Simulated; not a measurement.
Input

```yaml
crystal:
  lattice:
    - [-2.8223990973, 2.8214520658, 1.2027429672]
    - [2.8214520658, -2.8223990973, 1.2027429672]
    - [1.5854434148, 1.5854434148, -1.2044774572]
  atoms:
    - { symbol: Co, position: [0.9999658404, 3.41596e-05, 0.0], spin: 1.7 }
    - { symbol: Co, position: [0.7500341596, 0.2499658404, 0.5], spin: 1.7 }
hamiltonian:
  xc: r2scan
  pseudopotentials:
    kind: paw
    paw:
      Co: "pseudopotentials/Co.paw"
basis:
  ecutwfc: 500
  fft_grid_basis: typed
kpoints:
  mp_grid: { grid: [25, 25, 23], shift: [0, 0, 0] }
magnetization:
  spin_polarized: true
scf:
  occupations: { method: fermi_dirac, width: 0.05 }
```

Terminal output

```
Engine: dft, x86_64-unknown-linux-gnu
Pseudopotentials: kind: paw
Pseudopotential: Co, paw, valence charge 17, recommended cutoff 500 eV (meta_gga) 
Functional definition: r2SCAN
  parameter k0 = 0.174
  parameter k1 = 0.065
  parameter a1 = 4.9479
  exchange = r2scan_x(k0 = k0, k1 = k1, a1 = a1)
  correlation = r2scan_c
Crystal: 2 atoms, lattice volume = 21.518 Å³
Basis set: ecut = 500 eV, 563 PW (Γ), exchange–correlation on 128×128×80 points (64 copies of the dense FFT grid, shifted against one another)
Bands: 23, of which v1, the nominal top of the filled ones, is band 17 counted from 1 (16 counted from 0)
Symmetry: 4 space group operations
Space group: C2/c (ITA 15), of the structure as read, at distance tolerance 2.8e-5 Å
Magnetic group: BNS 15.85 (UNI 92), of the structure as read, at distance tolerance 2.8e-5 Å
k-points: 3744 of 14375
Non-local potential: Co, projectors of the file, l = 0: 3, l = 1: 2, l = 2: 3, l = 3: 1
PAW form: soft (Blöchl's): semilocal exchange-correlation on the pseudo side does not see the compensation charge
PAW frozen core: Co, regenerated for the run's functional (the file was generated under x = pbe(κ = 0.804, μ = 0.2195149727645171), c = pbe(β = 0.06672455060314922))
PAW one-centre angular grid: Co, 590 points (default); XC on 160 Gauss nodes
Initial density: superposition of atomic densities (chi_scale 0.1, normalization cell)
Starting moments: Σ|m| = 3.4 μB on 2 of 2 sites
Initial wavefunctions: pseudopotential atomic-orbital guess
Functional: x = r2scan, c = r2scan; τ floored in thin density (d = 2e-4 eV/Å³)
SCF iter   1: F=—  HF=-10261.515167 eV  |F-HF|=—  |Δ(HF+E_count)|=         —  Δρ=1.22e-1 (↑1.30e-2 ↓1.22e-1)  dr2=1.65e0  dr2_τ=1.90e-2  dr2_m=8.40e-1  M=3.656 μB ∫|m|=3.782 μB  β_m=1.00  ethr=3.10e-3  ⟨swp⟩=5.4  Hψ=654245  notcnv=0
Mixer restart at iter 1: flushing history
SCF iter   2: F=—  HF=-10261.316316 eV  |F-HF|=—  |Δ(HF+E_count)|=   1.99e-1  Δρ=2.96e-2 (↑1.28e-2 ↓2.96e-2)  dr2=1.11e-1  dr2_τ=1.56e-2  dr2_m=6.30e-2  M=3.693 μB ∫|m|=3.990 μB  β_m=1.00  ethr=3.10e-3  ⟨swp⟩=2.5  Hψ=336625  notcnv=0  defer=2888  κ⁻¹=1.0e0(r=1)
SCF iter   3: F=—  HF=-10262.127672 eV  |F-HF|=—  |Δ(HF+E_count)|=         —  Δρ=6.46e-2 (↑2.93e-2 ↓6.46e-2)  dr2=2.61e-1  dr2_τ=3.50e-3  dr2_m=3.96e-1  M=4.230 μB ∫|m|=4.616 μB  β_m=1.00  ethr=3.26e-4  ⟨swp⟩=2.4  Hψ=282325  notcnv=0  defer=2888
Mixer restart at iter 3: flushing history
SCF iter   4: F=—  HF=-10263.419045 eV  |F-HF|=—  |Δ(HF+E_count)|=    1.29e0  Δρ=1.11e-1 (↑5.58e-2 ↓1.11e-1)  dr2=3.23e0  dr2_τ=9.79e-3  dr2_m=1.81e-1  M=3.713 μB ∫|m|=4.226 μB  β_m=1.00  ethr=1.47e-4  ⟨swp⟩=3.6  Hψ=454556  notcnv=0  defer=3260
SCF iter   5: F=—  HF=-10262.837463 eV  |F-HF|=—  |Δ(HF+E_count)|=   5.82e-1  Δρ=7.16e-3 (↑7.16e-3 ↓6.84e-3)  dr2=9.41e-3  dr2_τ=1.71e-2  dr2_m=9.38e-4  M=3.775 μB ∫|m|=4.272 μB  β_m=1.00  ethr=1.47e-4  ⟨swp⟩=3.6  Hψ=497047  notcnv=0  defer=2805  κ⁻¹=1.0e0(r=1)
SCF iter   6: F=—  HF=-10262.858598 eV  |F-HF|=—  |Δ(HF+E_count)|=   2.11e-2  Δρ=6.53e-3 (↑4.65e-3 ↓6.53e-3)  dr2=2.12e-2  dr2_τ=1.99e-4  dr2_m=3.66e-4  M=3.752 μB ∫|m|=4.260 μB  β_m=1.00  ethr=2.77e-5  ⟨swp⟩=2.1  Hψ=375655  notcnv=0  defer=2404  κ⁻¹=5.1e-3(r=2)
SCF iter   7: F=—  HF=-10262.879284 eV  |F-HF|=—  |Δ(HF+E_count)|=   2.07e-2  Δρ=4.66e-3 (↑2.73e-3 ↓4.66e-3)  dr2=8.67e-3  dr2_τ=8.61e-5  dr2_m=3.98e-4  M=3.736 μB ∫|m|=4.245 μB  β_m=1.00  ethr=2.77e-5  ⟨swp⟩=2.1  Hψ=221025  notcnv=0  defer=2404  κ⁻¹=1.7e-4(r=3)
SCF iter   8: F=—  HF=-10262.900193 eV  |F-HF|=—  |Δ(HF+E_count)|=   2.09e-2  Δρ=1.32e-3 (↑6.95e-4 ↓1.32e-3)  dr2=3.58e-4  dr2_τ=6.64e-6  dr2_m=7.86e-5  M=3.706 μB ∫|m|=4.212 μB  β_m=1.00  ethr=2.55e-5  ⟨swp⟩=2.2  Hψ=287631  notcnv=0  defer=2404  κ⁻¹=2.0e-5(r=4)
SCF iter   9: F=—  HF=-10262.902743 eV  |F-HF|=—  |Δ(HF+E_count)|=   2.55e-3  Δρ=4.12e-4 (↑4.12e-4 ↓3.43e-4)  dr2=2.34e-5  dr2_τ=4.96e-7  dr2_m=5.79e-6  M=3.695 μB ∫|m|=4.197 μB  β_m=1.00  ethr=1.05e-6  ⟨swp⟩=2.0  Hψ=289497  notcnv=0  defer=2404  κ⁻¹=8.1e-7(r=5)
SCF iter  10: F=—  HF=-10262.902926 eV  |F-HF|=—  |Δ(HF+E_count)|=   1.83e-4  Δρ=1.74e-4 (↑1.28e-4 ↓1.74e-4)  dr2=3.81e-6  dr2_τ=1.44e-7  dr2_m=2.53e-7  M=3.692 μB ∫|m|=4.192 μB  β_m=1.00  ethr=6.90e-8  ⟨swp⟩=2.0  Hψ=304789  notcnv=0  defer=2404  κ⁻¹=2.6e-7(r=6)
```

The calculation hadn't finished when its time ran out.
